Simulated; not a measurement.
Computed with an electronic-structure code, DFT PBE, scalar-relativistic, plane waves, PAW. All cells share a 420 eV cutoff and Γ-centred k meshes spaced at most about 0.3 Å⁻¹ (2π included). No spin polarisation.

The zero of energy is the elements' standard structures at the same level; no fitted shifts are applied. The references include black phosphorus.

These are static total energies at zero pressure. Kohn–Sham gaps at this level usually fall short of measured ones. The reference form of P is held partly by dispersion forces, which this level lacks.

The competitors are the elements and 5 reference phases of this chemical system (from databases or known types: Al3Ga, AlGa3, AlGaP2, AlP, GaP), relaxed at the same level; other known phases may be missing.

Problem. Find a crystal containing Al, Ga and P that lies within 0.1 eV/atom of the hull of database phases or under it, with a gap near 1.6 eV.

Solution. AlGaP₂, space group R3m (No. 160), at -0.531 eV/atom against the elements, with a gap of 1.62 eV on its mesh. Al is surrounded by 4 P at 2.38 Å; Ga has 4 P at 2.39 Å; P on its first site is surrounded by 1 Al at 2.38 Å and 3 Ga at 2.39 Å; P on its second site has 3 Al at 2.38 Å and 1 Ga at 2.39 Å.

```cif
data_structure
_symmetry_space_group_name_H-M 'R3m:H'
_symmetry_Int_Tables_number 160
_cell_length_a 3.8943
_cell_length_b 3.8943
_cell_length_c 19.0781
_cell_angle_alpha 90.000
_cell_angle_beta 90.000
_cell_angle_gamma 120.000
_cell_volume 250.56
loop_
_atom_site_label
_atom_site_type_symbol
_atom_site_symmetry_multiplicity
_atom_site_Wyckoff_symbol
_atom_site_fract_x
_atom_site_fract_y
_atom_site_fract_z
_atom_site_occupancy
Al1 Al 3 a 0.33333 0.66667 0.16651 1
Ga1 Ga 3 a 0.00000 0.00000 0.00010 1
P1 P 3 a 0.33333 0.66667 0.29139 1
P2 P 3 a 0.00000 0.00000 0.12533 1
```

The lowest competing mixture:

```csv
phase,space group,source,share of atoms,ΔE_f (eV/atom)
AlP,F-43m (No. 216),Materials Project,0.5000,-0.633
GaP,F-43m (No. 216),Materials Project,0.5000,-0.432
```

The candidate lies level with it within the noise. The candidate matches no cell in the subsets of the Crystallography Open Database and the Materials Project at hand. The answer needn't be unique; the calculation gave this one.
